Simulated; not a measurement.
The calculation used an electronic-structure code, DFT PBE, scalar-relativistic, plane waves, PAW. Each cell gets a short relaxation within its symmetry: 420 eV, a coarse mesh through Γ, smearing of 0.2 eV, at most 16 steps to 0.08 eV/Å and 0.8 GPa. No spin polarisation. Energies are free energies per atom, good to about 0.1 eV/atom between metallic cells, end volumes are rough, and groups of ends are read at 0.1 Å.

Two unrelaxed guesses for Ca4Ge2N:

A.

```
Ca Ge N
1.0
     3.85000    0.00000    0.00000
    -1.92500    3.33420    0.00000
     0.00000    0.00000   11.80000
Ca Ge N
4 2 1
Cartesian
  1.9250 1.1114 4.5430
  1.9250 1.1114 10.5610
  0.0000 2.2228 1.2390
  0.0000 2.2228 7.2570
  0.0000 0.0000 2.9500
  0.0000 0.0000 8.8500
  0.0000 0.0000 0.0000
```

B.

```
Ca Ge N
1.0
    -2.25000    2.25000    7.30000
     2.25000   -2.25000    7.30000
     2.25000    2.25000   -7.30000
Ca Ge N
4 2 1
Direct
  0.50000 0.00000 0.50000
  0.00000 0.50000 0.50000
  0.16000 0.16000 0.00000
  0.84000 0.84000 0.00000
  0.64500 0.64500 0.00000
  0.35500 0.35500 0.00000
  0.00000 0.00000 0.00000
```

Problem. Which is lower as given, and which after relaxing?

Solution. As given, B is lower by 0.30 eV/atom. Relaxed, B is lower by 0.16 eV/atom, so the order holds. A goes from P-3m1 at 21.6 Å³/atom to P-3m1 at 24.9 Å³/atom and gains 0.28 eV/atom. B goes from I4/mmm at 21.1 Å³/atom to I4/mmm at 24.6 Å³/atom and gains 0.14 eV/atom. The closest pair in A goes from Ca–N at 2.54 Å to Ca–N at 2.43 Å. The closest pair in B goes from Ca–N at 2.25 Å to Ca–N at 2.39 Å. At the end: counting Ge or N atoms around Ca (for each partner element, those within 1.25 times its shortest distance or 1.15 times the sum of covalent radii, where it is the nearest in units of that sum or under 1.3; a plus sign parts groups by distance over the sum of covalent radii; a slash parts the counts of unlike sites), A has Ca 3/6 and B has Ca 2+4/6.

Cost: of two of the runs behind this (PBE cell relaxation; inputs of 7 atoms), the shorter took 72 s of wall time and the longer 1.9 min, on one thread of Intel Xeon at 2.7 GHz. Launch command: `dft run input.yaml --threads 1 --pin off --max-ram 2560MiB --backend cpu --events-out ev --progress --plain --runs-dir out`. The hosts were shared with other jobs. The program was a development build.
